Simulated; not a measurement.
# Response of CsI to small distortions

```
Cs I
1.0
     0.00000    3.92710    3.92710
     3.92710    0.00000    3.92710
     3.92710    3.92710    0.00000
Cs I
1 1
Cartesian
  0.0000 0.0000 0.0000
  3.9271 3.9271 3.9271
```

Atom numbers follow the list: Cs1, I2.

The cell was built from the rocksalt type and relaxed in the same program, and has space group Fm-3m; it needn't be a known or the stable phase.

Spin–orbit coupling is left out, though it moves levels of the heavy atoms by tenths of an eV or more.

The calculation used DFT, PBE, all-electron LAPW, scalar-relativistic.

Numerical set-up: a Γ-centred 9×9×9 k mesh, Fermi–Dirac smearing of 0.05 eV, basis error target 0.25 meV/atom, no spin polarisation.

The unchanged cell is at 0.01 GPa.

x, y and z are the Cartesian axes of the cell as listed; fractional coordinates follow a strain, and an engineering shear is twice the off-diagonal strain component.

With z strained by -1.5 % at fixed volume: energy change +1 meV/atom; stress change (xx, yy, zz, yz, xz, xy) -0.12, -0.12, 0.28, 0.00, 0.00, 0.00 GPa, compression positive; gap on the k mesh 3.87 → 3.85 eV.

With this change (xy engineering shear strain of -3 %), what becomes of the energy and stress and gap?

Energy change under 1 meV/atom; stress change (xx, yy, zz, yz, xz, xy) 0.00, 0.00, 0.00, 0.00, 0.00, 0.07 GPa, compression positive; gap on the k mesh 3.87 → 3.85 eV.

With this change (atom 2 (I) moved by (0.0462, 0.0462, 0.0462) Å), what becomes of the energy and stress and forces and gap?

Energy change +1 meV/atom; stress change (xx, yy, zz, yz, xz, xy) 0.01, 0.01, 0.01, 0.00, 0.00, 0.00 GPa, compression positive; change of the force on I2 (-0.032, -0.032, -0.032) eV/Å; gap on the k mesh 3.87 → 3.87 eV.

What force constant does this one finite step give for I2 along its displacement (all its periodic images move with it)?

k = −ΔF·u/|u|² = 0.70 eV/Å², so the force pulls the atom back.

Run times: 4 timed runs behind this (inputs of 2 atoms) needed 16 to 31 s of wall time each, on one thread of Arm Neoverse V2. Launch command: `dft run input.yaml --threads 1 --pin off --max-ram 2048MiB --backend cpu --events-out ev --progress --plain --runs-dir out`. The hosts were shared, and the program was a development build.
